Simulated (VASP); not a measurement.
# C₂H₂O: self-consistent run

C₂H₂O, molecule in box, 5 atoms in the cell. PBEsol; PAW potentials C, O, H (PBE set).

What the run is for: forces.

## Input

INCAR:
```
SYSTEM = H2C2O
ALGO = Normal
EDIFF = 1E-6
EFERMI = MIDGAP
ENCUT = 720
GGA = PS
GGA_COMPAT = .False.
ISIF = 0
ISMEAR = 0
LASPH = .True.
LCHARG = .False.
LREAL = .False.
LWAVE = .False.
NELM = 120
NELMDL = -8
PREC = Accurate
SIGMA = 0.03
```

KPOINTS:
```
k-points
0
Gamma
  1 1 1
```

POSCAR:
```
H2C2O
1.0
   12.0000000000      0.0000000000      0.0000000000
    0.0000000000     12.0000000000      0.0000000000
    0.0000000000      0.0000000000     11.0000000000
C O H
2 1 2
Direct
    0.4657291700      0.5127333300      0.4696818200
    0.5404875000      0.4536666700      0.5272454500
    0.6066291700      0.4014000000      0.5781727300
    0.3955375000      0.4713750000      0.4280090900
    0.4751708300      0.6021000000      0.4718545500
```

Commands:
```
cat potpaw_PBE.64/C/POTCAR potpaw_PBE.64/O/POTCAR potpaw_PBE.64/H/POTCAR > POTCAR
mpirun -np 1 vasp_gam > vasp.out
```

## Result

- Gap on the mesh (eV): 3.812
- Fermi level (eV): -3.834

Levels at the zone centre (eV from the valence top there):

| 1 | 2 | 3 |
|---|---|---|
| -4.184 | 0.000 | 3.812 |

The largest force is 1.856 eV/A.

VASP 6.6.1 took 309 s on 1 core (AMD EPYC 7R43 (Zen 3)), a shared host.
